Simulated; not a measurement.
**FeN, blende type: one geometry, two states**

Aim: solve FeN, blende type (a borrowed structure type, volume estimated) from each of its saved states, at one geometry and mesh, and see which is lowest and how they differ.

Method: DFT, PBE, with U_eff = 3.26 eV on Fe d, plane waves, PAW.

## 1. The system as given

The structure is cubic, space group F-43m (No. 216). Conventional cell: a = 4.430 Å, b = 4.430 Å, c = 4.430 Å, α = 90.00°, β = 90.00°, γ = 90.00°. Around Fe (site symmetry -43m) lie 4 N at 1.92 Å. Around N (site symmetry -43m) lie 4 Fe at 1.92 Å.

In its conventional cell, by symmetry (the run takes the cell typed in the input):

```cif
data_structure
_symmetry_space_group_name_H-M 'F-43m'
_symmetry_Int_Tables_number 216
_cell_length_a 4.4296
_cell_length_b 4.4296
_cell_length_c 4.4296
_cell_angle_alpha 90.000
_cell_angle_beta 90.000
_cell_angle_gamma 90.000
_cell_volume 86.92
loop_
_atom_site_label
_atom_site_type_symbol
_atom_site_symmetry_multiplicity
_atom_site_Wyckoff_symbol
_atom_site_fract_x
_atom_site_fract_y
_atom_site_fract_z
_atom_site_occupancy
Fe1 Fe 4 a 0.00000 0.00000 0.00000 1
N1 N 4 d 0.25000 0.25000 0.75000 1
```

The states: A, no atom with a moment over 0.3 μB (collinear spin); B, Fe1 up (collinear spin). Each run reads its own saved solution as saved_state.

## 2. State A: the run

input.yaml

```yaml
crystal:
  lattice:
    - [0.0, 2.21481519, 2.21481519]
    - [2.21481519, 0.0, 2.21481519]
    - [2.21481519, 2.21481519, 0.0]
  atoms:
    - { symbol: Fe, position: [0.0, 0.0, 0.0], spin: 0.44 }
    - { symbol: "N", position: [0.25, 0.25, 0.25], spin: 0.44 }
kpoints:
  mp_grid: { grid: [7, 7, 7], shift: [0.0, 0.0, 0.0] }
magnetization:
  spin_polarized: true
scf:
  occupations: { method: fermi_dirac, width: 0.0612 }
  lower_state_search: "off"
  max_iter: 200
hamiltonian:
  pseudopotentials: { kind: paw }
  xc: pbe
  hubbard:
    projectors: all-electron-ortho-atomic
    sites: [{ species: Fe, l: d, u_eff: 3.26 }]
basis:
  ecutwfc: 420
  fft_grid_basis: typed
output:
  forces: true
  stress: true
  eigenvalues: true
  bader: true
  populations: true
  elf: true
  write_potential: true
  volumetric_format: npy
  dos:
    e_range: [-12, 8]
    de: 0.05
    projected: { site_lists: { Fe: [Fe], "N": ["N"] } }
checkpoint:
  read: saved_state
```

## 4. Run from state B

input.yaml, as its differences from that of step 2:

```diff
@@ -6,6 +6,14 @@
   atoms:
-    - { symbol: Fe, position: [0.0, 0.0, 0.0], spin: 0.44 }
-    - { symbol: "N", position: [0.25, 0.25, 0.25], spin: 0.44 }
+    - { symbol: Fe, position: [0.0, 0.0, 0.0], spin: 5.0 }
+    - { symbol: "N", position: [0.25, 0.25, 0.25] }
 kpoints:
   mp_grid: { grid: [7, 7, 7], shift: [0.0, 0.0, 0.0] }
+  band_path:
+    path:
+      - [-0.375, 0.0, 0.375]
+      - [0.0, 0.0, 0.0]
+      - [0.0, 0.0, 0.5]
+      - [-0.5, -0.25, 0.25]
+      - [-0.5, -0.5, 0.0]
+    npoints: 13
 magnetization:
```

(Steps that only read results are left out.)

Before running it: what results should come out? Wanted: for each run, free energy; largest site moment; size of the net moment; gap; pressure; largest force.

As calculated:

| state | free energy (meV/atom) | largest site moment (μB) | size of the net moment (μB/cell) | gap (eV) | pressure (GPa) | largest force (eV/Å) | SCF cycles |
| --- | --- | --- | --- | --- | --- | --- | --- |
| A | 178.8 | 0.21 | 0.15 | metal | -25.2 | 0.00 | 15 |
| B | 0.0 | 3.23 | 3.88 | metal | 16.0 | 0.00 | 8 |

**Reading.** State B lies lowest, 178.8 meV per atom under state A. At the same volume their pressures differ by 41.2 GPa, the state with the larger moments having the higher pressure, so it wants the larger volume. Every run converged, so convergence alone does not show that a state is the lowest.

Limits of this run: the state may be unstable; the k mesh is coarse for a cell without a gap.

Run times: two timed runs behind this (inputs of 2 atoms) needed 23 s of wall time each, on one thread (processor not recorded). The program was a development build.
